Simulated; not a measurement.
Is this FePt2 structure a true minimum?

It was reached by relaxing an invented guess, and it needn't be the stable form of this composition.

These are results of an electronic-structure code, DFT PBE, scalar-relativistic, plane waves, PAW, not measurements. Plane waves to 420 eV, a k mesh through Γ of 24×24×24 on the computed 3-atom cell and Gaussian smearing (0.10 eV); collinear spin from starting moments 3.4 0.3 0.3 μB.

The cell below (3 atoms, space group I4/mmm (No. 139)) is relaxed within its symmetry.

```yaml
crystal:
  lattice:
    - [-1.37812, 1.37812, 5.75460]
    - [1.37812, -1.37812, 5.75460]
    - [1.37812, 1.37812, -5.75460]
  atoms:
    - { symbol: Fe, position: [0.50000, 0.50000, 0.00000] }
    - { symbol: Pt, position: [0.84257, 0.84257, 0.00000] }
    - { symbol: Pt, position: [0.15743, 0.15743, 0.00000] }
```

For the test a repeat of it with 6 atoms (edges 2.76, 5.51, 6.08 Å) was strained at random (σ = 1.5 % a component), the atoms were moved at random (σ = 0.05 Å), and all was relaxed again on a coarse 8×4×8 mesh (in the run’s order of axes) with 0.20 eV smearing, with no symmetry imposed.

These runs have no spin–orbit coupling, which can matter for Pt. The magnetic state reached may not be the lowest.

Question: What happens?

Answer: It returns, within 2 meV/atom of the unmoved cell on that mesh and with the same symmetry when read at 0.1 Å. No instability shows in this cell; modes of other wave vectors, which need another repeat, aren't tested.

Wall-clock times, where recorded: PBE single point (6 atoms), 46 s; PBE cell relaxation (2 runs, 3 to 6 atoms), 8.7 to 12 min each. They ran on 4 threads of Intel Xeon at 2.5 GHz (Skylake/Cascade Lake). Launch command: `dft run input.yaml --threads 4 --pin off --max-ram 8192MiB --backend cpu --events-out ev --progress --plain --runs-dir out`. This isn't a like-for-like benchmark. The hosts were shared with other jobs. The program was a development build.
